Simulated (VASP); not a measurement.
# MoTe₂: transport in the constant relaxation-time approximation

MoTe₂, P6_3/mmc (no. 194), 6 atoms in the cell. PBEsol, Boltzmann transport, constant relaxation time; PAW potentials Te, Mo_sv (PBE set).

Dense mesh (KPOINTS_ELPH): 38 × 38 × 9.

## Input

INCAR:
```
SYSTEM = Te2Mo
PREC     = Accurate       ! precision mode
ENCUT    = 400            ! plane-wave cutoff, eV
EDIFF    = 1E-8           ! SCF threshold, eV
LREAL    = .FALSE.        ! projectors in reciprocal space
LASPH    = .TRUE.         ! aspherical terms in the spheres
LWAVE    = .FALSE.        ! write WAVECAR
LCHARG   = .FALSE.        ! write CHGCAR
ALGO     = Normal         ! electronic algorithm
NELM     = 100            ! most SCF steps
ISMEAR   = 0              ! smearing method
SIGMA    = 0.01           ! smearing width, eV
EFERMI   = MIDGAP       
GGA      = PS             ! functional
ELPH_MODE= TRANSPORT    
ELPH_SCATTERING_APPROX= CRTA         
TRANSPORT_RELAXATION_TIME= 1E-14        
ELPH_ISMEAR= -24          
ELPH_SELFEN_TEMPS= 200 300 400 600 800
ELPH_SELFEN_CARRIER_DEN= -1e19 -1e18 -1e16 1e16 1e18 1e19
TRANSPORT_NEDOS= 5001         
ELPH_FERMI_NEDOS= 5001         
KPAR     = 4            
ELPH_NBANDS= 34            
```

KPOINTS:
```
Automatic mesh
0
Gamma
  12 12 3
  0 0 0
```

KPOINTS_ELPH:
```
Automatic mesh
0
Gamma
  38 38 9
  0 0 0
```

POSCAR:
```
Te2Mo
1.0
    3.5182000000      0.0000000000      0.0000000000
   -1.7591000000      3.0468505756      0.0000000000
    0.0000000000      0.0000000000     13.9736000000
Te Mo
4 2
Direct
    0.6666666667      0.3333333333      0.3790000000
    0.3333333333      0.6666666667      0.8790000000
    0.6666666667      0.3333333333      0.1210000000
    0.3333333333      0.6666666667      0.6210000000
    0.6666666667      0.3333333333      0.7500000000
    0.3333333333      0.6666666667      0.2500000000
```

Commands:
```
cat potpaw_PBE.64/Te/POTCAR potpaw_PBE.64/Mo_sv/POTCAR > POTCAR
mpirun -np 4 vasp_std > vasp.out
```

## Result

- Electron mobility at 300 K (cm^2/(V s)): 40
- Hole mobility at 300 K (cm^2/(V s)): 16
- Electrons less holes for that mobility (10^18 cm^-3): 0.01
- Holes less electrons for that mobility (10^18 cm^-3): 0.01
- Seebeck coefficient under electron doping at 300 K (uV/K): -940
- Seebeck coefficient under hole doping at 300 K (uV/K): 1022

Transport by carrier density, chemical potential or approximation:

| approximation | T (K) | electrons less holes (cm^-3) | conductivity (S/m) | mobility (cm^2/(V s)) | Seebeck (uV/K) |
|---|---|---|---|---|---|
| CRTA | 300 | -1.00e+19 | 2.6e+03 | 16.2 | 431.6 |
| CRTA | 300 | -1.00e+18 | 260 | 16.2 | 627.4 |
| CRTA | 300 | -1.00e+16 | 2.59 | 16.2 | 1022.0 |
| CRTA | 300 | 1.00e+16 | 6.43 | 40.1 | -940.2 |
| CRTA | 300 | 1.00e+18 | 642 | 40.1 | -544.2 |
| CRTA | 300 | 1.00e+19 | 6.34e+03 | 39.6 | -347.9 |

Limits: Conductivity, mobility and heat conductivity scale with the typed relaxation time, here the same at all temperatures, so the change of scattering with temperature is missing; runs without spin-orbit coupling miss its shifts and splittings of the bands, which are large with heavy elements; mobilities and Seebeck coefficients hold at a net 1e+16 electrons or 1e+16 holes per cm3, the lowest densities typed.

VASP 6.6.1 took 449 s on 4 cores (Intel Xeon Platinum 8375C @ 2.90GHz (Ice Lake)), a shared host.
